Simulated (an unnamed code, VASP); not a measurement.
One calculation of CsH, two programs

```
Cs H
1.0
     0.00000    3.27091    3.18927
     3.27091    0.00000    3.18927
     3.27091    3.27091    0.00000
Cs H
1 1
Direct
  0.00000 0.00000 0.00000
  0.50000 0.50000 0.50000
```

Change from the starting cell: biaxial_xy strain +2.6%.

Alike in both runs: task single point; functional r2SCAN; k mesh 8 × 8 × 8; no spin polarisation.

|  | VASP | unnamed code |
| --- | --- | --- |
| version | VASP 6.6.1 | unnamed code |
| potentials or method | VASP PAW PBE potentials, release 64 (Cs_sv, H) | plane waves, PAW |
| plane-wave cutoff (eV) | 520 | 500 |
| occupations | gaussian, width 0.01 eV | fixed |
| valence electrons in the cell | 10 | 10 |

VASP gave:

- gap on the k mesh at the Fermi level (eV): 2.71
- pressure (GPa): -0.4
- largest component of the traceless stress (GPa): 0.32

Q: What did the unnamed code give for the same quantities?

A: gap on the k mesh at the Fermi level (eV): 2.73; pressure (GPa): -0.4; largest component of the traceless stress (GPa): 0.31.

Caveats: the PAW data sets were made with another functional, which shifts forces and pressure a little (VASP); spin-orbit coupling is left out, which moves the levels of the heavy elements. A k mesh can miss the band edges.

Run times:

- unnamed code: 2.4 s of wall time on 4 threads of an Arm Neoverse V1, started by `dft run input.yaml --threads 4 --pin off --max-ram 3686MiB --backend cpu --events-out ev --progress --plain --runs-dir out`.

Each time is that of a single run on a host shared with other jobs, which can slow it. A time includes anything else that the run computed. The unnamed code was a development build. These times show the scale of the cost.
